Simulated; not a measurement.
Single sheet of MoS2 (a trial structure of the 1H type):

```
Mo S
1.0
     3.15381    0.00000    0.00000
    -1.57691    2.73128    0.00000
     0.00000    0.00000   32.00000
Mo S
1 2
Direct
  0.00000 0.00000 0.50000
  0.33333 0.66667 0.54899
  0.33333 0.66667 0.45101
```

These are results of DFT PBE+D3(BJ), scalar-relativistic, plane waves, PAW, not measurements. Plane waves to 420 eV, a k mesh through Γ of 12×12×1 on the computed 6-atom cell and Gaussian smearing (0.02 eV); no spin polarisation. No periodic images along c.

Two copies are stacked at this cell; shifts count in fractions of a and b, turns are about the origin, and heights relax. Binding counts from two free sheets, negative where bound; one atom of each layer keeps its place in the plane.

(1) What binding, spacing and gap does each stacking have?

Answers

(1)
| stacking | binding (meV/Å²) | centre to centre (Å) | between outer atoms (Å) | gap (mesh and path) |
| --- | --- | --- | --- | --- |
| Upper layer shifted by (0, 0) | -20.9 | 6.66 | 3.53 | 1.53 eV |
| Upper layer shifted by (0.333, 0.667) | -31.6 | 6.02 | 2.89 | 1.19 eV |
| Upper layer shifted by (0.667, 0.333) | -31.6 | 6.02 | 2.89 | 1.19 eV |
| Upper layer shifted by (0.5, 0) | -29.1 | 6.14 | 3.01 | 1.28 eV |
| Upper layer turned by 180 degrees and shifted by (0, 0) | -29.4 | 6.09 | 2.96 | 1.26 eV |
| Upper layer turned by 180 degrees and shifted by (0.333, 0.667) | -31.5 | 6.06 | 2.92 | 1.20 eV |
| Upper layer turned by 180 degrees and shifted by (0.667, 0.333) | -21.4 | 6.63 | 3.50 | 1.52 eV |
| Upper layer turned by 180 degrees and shifted by (0.5, 0) | -24.9 | 6.39 | 3.26 | 1.42 eV |

Wall times, where recorded: PBE+D3(BJ) cell relaxation (3 atoms), 6.8 s on 2 threads of Intel Xeon 6975P-C (Granite Rapids); PBE+D3(BJ) relaxation (8 runs, 6 atoms), 33 s to 2 min each on 2 threads of Arm Neoverse V2. Launch command: `dft run input.yaml --threads 2 --pin off --max-ram 5120MiB --backend cpu --events-out ev --progress --plain --runs-dir out`. This isn't a like-for-like benchmark. The hosts were shared, so the times are rough. The program was a development build.
